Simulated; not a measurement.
The calculation used DFT PBE, scalar-relativistic, plane waves, PAW. Settings: cutoff 420 eV, Γ-centred meshes spaced at most about 0.3 Å⁻¹, and about 0.25 Å⁻¹ or finer for metals (2π included), Gaussian smearing. No spin polarisation.

Temperature and zero-point effects are left out.

**Question.** Order these relaxed structures of TaW2N4 by energy, lowest first, with the energy over the lowest of them.
A. Space group P2/m (No. 10), monoclinic, a = 4.949 Å, b = 2.919 Å, c = 5.532 Å, β = 93.7°. Ta has 6 N at 2.10–2.19 Å, 2 W at 2.77 Å and 2 Ta at 2.92 Å; W on its first site has 4 N at 2.10 Å, 2 N at 2.24 Å and 6 W at 2.87–2.92 Å; W on its second site is surrounded by 6 N at 2.11–2.16 Å, 2 Ta at 2.77 Å and 6 W at 2.87–2.92 Å; N on its first site has 3 W at 2.10–2.11 Å and 1 Ta at 2.10 Å; 1 more site not described.
B. Space group Cmmm (No. 65), orthorhombic, a = 6.024 Å, b = 8.304 Å, c = 3.075 Å. Around Ta lie 6 N at 2.13–2.17 Å, 8 W at 2.99 Å and 2 Ta at 3.07 Å; around W lie 6 N at 2.08–2.15 Å and 4 Ta at 2.99 Å; N on a site of symmetry 2mm has 2 W at 2.08 Å and 2 Ta at 2.13 Å; N on a site of symmetry m2m is surrounded by 4 W at 2.15 Å and 1 Ta at 2.17 Å.
C. Space group C2/m (No. 12), monoclinic, a = 11.288 Å, b = 2.986 Å, c = 5.112 Å, β = 113.7°. Ta is surrounded by 6 N at 2.09–2.16 Å, 2 W at 2.81 Å and 2 Ta at 2.99 Å; around W lie 6 N at 2.07–2.26 Å, 2 W at 2.65 Å and 1 Ta at 2.81 Å; N on its first site has 3 W at 2.07–2.14 Å and 1 Ta at 2.09 Å; around N on its second site lie 2 Ta at 2.16 Å and 3 W at 2.18–2.26 Å.
D. Space group C2/m (No. 12), monoclinic, a = 6.107 Å, b = 5.935 Å, c = 5.162 Å, β = 126.0°. Ta is surrounded by 6 N at 2.13–2.17 Å and 8 W at 2.92–3.05 Å; W is surrounded by 6 N at 2.09–2.15 Å, 1 W at 2.68 Å, 4 Ta at 2.92–3.05 Å and 2 W at 3.07 Å; around N on a site of symmetry m lie 4 W at 2.13–2.15 Å and 1 Ta at 2.17 Å; N on a site of symmetry -1 is surrounded by 2 W at 2.09 Å and 2 Ta at 2.13 Å.

**Answer.** D (0 meV/atom), C (13 meV/atom), B (85 meV/atom), A (111 meV/atom). Counting N atoms around Ta and W (those within 1.25 times the shortest such distance or 1.15 times the sum of covalent radii, 1.27 where that leaves under three): D has Ta 6, W 6; C has Ta 6, W 6; B has Ta 6, W 6; A has Ta 6, W 6. Origin: A, B and C, invented; D, invented, then shaken at random and relaxed again.

The k mesh leaves some 4 meV/atom of noise in the energy of each metallic cell. Spin–orbit coupling, which can matter for Ta and W, is left out. A magnetic state wasn't ruled out in cells without spin, among them C2/m at 10.8 Å³/atom, C2/m at 11.3 Å³/atom, Cmmm, P2/m. Cells relaxed within their symmetry can be saddle points. Some types were kept out of the candidates beforehand, so the set may lack a known form.
